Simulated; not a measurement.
**Settings compared: TiO**

input.yaml:

```yaml
crystal:
  lattice:
    - [4.48785961, 2.24392981, 2.24392981]
    - [2.24392981, 4.48785961, 2.24392981]
    - [2.24392981, 2.24392981, 4.48785961]
  atoms:
    - { symbol: Ti, position: [0.0, 0.0, 0.0], spin: 1.4 }
    - { symbol: Ti, position: [0.5, 0.5, 0.5], spin: -1.4 }
    - { symbol: O, position: [0.25, 0.25, 0.25] }
    - { symbol: O, position: [0.75, 0.75, 0.75] }
kpoints:
  mp_grid: { grid: [7, 7, 7], shift: [0, 0, 0] }
magnetization:
  spin_polarized: true
scf:
  occupations: { method: fermi_dirac, width: 0.032 }
hamiltonian:
  pseudopotentials: { kind: paw }
  xc: pbe
  hubbard:
    projectors: all-electron-ortho-atomic
    sites: [{ species: Ti, l: d, u_eff: 4.34 }]
basis:
  ecutwfc: 420
output:
  forces: true
  stress: true
  eigenvalues: true
  write_density: true
  write_potential: true
  elf: true
  volumetric_format: npy
```

The command:

```bash
dft run input.yaml --threads 1 --pin off --max-ram 2560MiB --backend cpu --events-out ev --progress --plain --runs-dir out
```

Origin of the cell: a known structure type with other elements, at an estimated volume, so it need not be a known compound.

Output of this run (shortened):

```
basis.fft_grid_basis auto: the FFT boxes are laid along the combinations [[1, -1, 0], [0, 1, 0], [0, -1, 1]] of the cell's own vectors, 3.173, 5.496 and 3.173 Å long. The dense box has 24×40×24 points. […]
Ti: projections on atomic orbitals take those of the free atom [Ne] 3s2 3p6 3d2 4s2, of charge +0.00 (hamiltonian.pseudopotentials.projection_atoms); the dataset's partial waves leave at most […]
O: projections on atomic orbitals take those of the free atom [He] 2s2 2p4, of charge +0.00 (hamiltonian.pseudopotentials.projection_atoms); the dataset's partial waves leave at most 1.9e-8 o […]
Pseudopotentials: kind: paw
Pseudopotential: Ti, paw, valence charge 12, recommended cutoff 420 eV (normal), Ti.paw
Pseudopotential: O, paw, valence charge 6, recommended cutoff 420 eV (normal), O.paw
Functional definition: PBE
  exchange = pbe_x(kappa = kappa, mu = beta*pi^2/3)
  correlation = pbe_c(beta = beta)
Crystal: 4 atoms, lattice volume = 45.195 Å³
Basis set: ecut = 420 eV, 893 PW (Γ), FFT grids on a1−a2, a2, −a2+a3, exchange–correlation on 48×80×48 points (8 copies of the dense FFT grid, shifted against one another)
Bands: 24, of which v1, the nominal top of the filled ones, is band 18 counted from 1 (17 counted from 0)
[… 10 lines left out …]
Starting moments: Σ|m| = 2.8 μB on 2 of 4 sites
Starting magnetic order: antiferromagnet; a translation exchanges its spin sublattices: spin-degenerate at every k-point
Functional: x = pbe(κ = 0.804, μ = 0.219515), c = pbe(β = 0.066725)
SCF iter   1: F=—  HF=-6130.079805 eV  Δρ=5.24e-2  dr2=3.20e0  dr2_m=2.18e-1  M=0.000 μB ∫|m|=3.475 μB
SCF iter   2: F=—  HF=-6130.688459 eV  Δρ=2.43e-2  dr2=6.76e-1  dr2_m=1.73e-2  M=0.000 μB ∫|m|=3.623 μB  defer=19
SCF iter   3: F=—  HF=-6131.115023 eV  Δρ=1.21e-2  dr2=1.44e-1  dr2_m=3.01e-3  M=0.000 μB ∫|m|=3.623 μB  defer=19
SCF iter   4: F=—  HF=-6131.392253 eV  Δρ=3.45e-3  dr2=1.04e-2  dr2_m=9.33e-4  M=0.000 μB ∫|m|=3.617 μB  defer=23
SCF iter   5: F=—  HF=-6131.530714 eV  Δρ=2.17e-3  dr2=3.50e-3  dr2_m=3.98e-4  M=0.000 μB ∫|m|=3.636 μB  defer=36
[… 17 lines left out …]
SCF iter  23: F=—  HF=-6131.816177 eV  Δρ=3.94e-4  dr2=7.17e-5  dr2_m=3.09e-5  M=0.000 μB ∫|m|=3.637 μB  defer=42
SCF iter  24: F=—  HF=-6131.816532 eV  Δρ=1.27e-4  dr2=2.07e-5  dr2_m=2.06e-6  M=0.000 μB ∫|m|=3.633 μB  defer=42
SCF iter  25: F=—  HF=-6131.816534 eV  Δρ=4.32e-5  dr2=3.03e-6  dr2_m=1.50e-7  M=0.000 μB ∫|m|=3.633 μB  defer=42
SCF iter  26: F=—  HF=-6131.816533 eV  Δρ=1.36e-5  dr2=2.91e-7  dr2_m=6.68e-9  M=0.000 μB ∫|m|=3.633 μB  defer=42
SCF iter  27: F=-6131.816533 eV  HF=-6131.816533 eV  Δρ=5.85e-6  dr2=2.94e-8  dr2_m=4.03e-9  M=0.000 μB ∫|m|=3.633 μB
SCF converged after 2 iterations
Stability not told: the lowest value that the SCF's own minimisation read on its close, 9.1e-2 (residual 2.5e-3), is positive but too near zero to vouch for directions that it does not look a […]
Magnetization: 0.0000 μB (18.0000 up, 18.0000 down)
Absolute magnetization: 3.7162 μB (∫|ρ↑−ρ↓|, with the PAW one-centre terms)
Spin contamination: 1.9018 ħ² per cell (⟨S²⟩ above its minimum at these occupations)
Per-site moments (μB) at R_I (Å): [(1.385685, 0.925621), (-1.385685, 0.925621), (2.099e-12, 0.925621), (2.099e-12, 0.925621)]
Free energy (F): -6132.971284 eV
Harris-Foulkes:  -6132.971284 eV  (|F-HF|=8.25e-10)
Internal energy: -6132.971284 eV  (E = F + TS)
E sigma→0 (E₀):  -6132.971284 eV
Fermi energy:    14.345246 eV
--- Per-component energies (eV) ---
  E_band       = -265.443628
  E_kinetic    = 899.847104
  E_local      = -2064.048257  (includes V_loc(G=0)·N_el)
  E_nonlocal   = 122.021899
  E_hartree    = 817.461911
  E_xc         = -343.325958
  E_vxc        = -433.195765  (∫ρ·V_xc dr)
  E_hubbard    = 3.054895  (on-site DFT+U / exact-exchange correction)
  E_vhub       = -5.314285  (the Hubbard potential's part of the band-sum identity)
  E_paw        = -2416.533934  (= ΣΔE_a)
  E_vpaw       = -419.682728  (= ΣTr[D̂ρ^β])
  E_aug_tail   = 0.005346  (compensation charges beyond the density's cutoff)
  E_ewald      = -3151.454288
  E_smearing   = -0.000000  (= −TS)
  Σ components = -6132.971284   (vs F -6132.971284, Δ=0.00e0)
--- Forces (eV/Å), atoms counted from 1 ---
  atom   1  Ti     0.000000     0.000000    -0.000000
  atom   2  Ti     0.000000     0.000000     0.000000
  atom   3  O      0.000000     0.000000     0.000000
  atom   4  O     -0.000000    -0.000000    -0.000000
  max |Σ_I F_I| component: 0.00e0 eV/Å
--- Stress (GPa, compression-positive) ---
        5.940657      -1.107457      -1.107457
       -1.107516       5.232540      -1.344657
       -1.107516      -1.344657       5.232540
  P = ⅓ Tr σ = 5.4686 GPa (54.686 kbar)
Occupation matrices written to <dir>
```

The same input was run again with these changes:

1. `basis.ecutwfc` 420 → "550 eV"; `scf.algorithm` default → direct_min
2. `hamiltonian.dispersion` default → d4; `scf.eigensolver.kind` default → davidson
3. `crystal.lattice` scaled; `scf.max_iter` default → 50

```csv
run,end,SCF iterations,P (GPa),max force component (eV/Å),moment (μB),ΔE(σ→0) (meV/atom)
base,converged,45,5.47,0.000,0.00,0
1,converged,54,5.45,0.000,0.00,-4.20
2,converged,40,2.29,0.000,0.00,–
3,converged,18,1532.23,0.000,0.00,–
```

Energies are compared only where functional, datasets, charge and starting cell are the same.

Not properties of the system: run 3 (a lattice far too small).

Caveats of the base run: one start, so the magnetic state may not be the lowest.

Run 3: a starting moment was lost; no moments, though an odd count or open d shells may carry them; the k mesh is coarse if the cell is a metal.

Time of the base run: 220 s of wall time on 1 CPU thread(s) of a shared host, from the program's own first density.
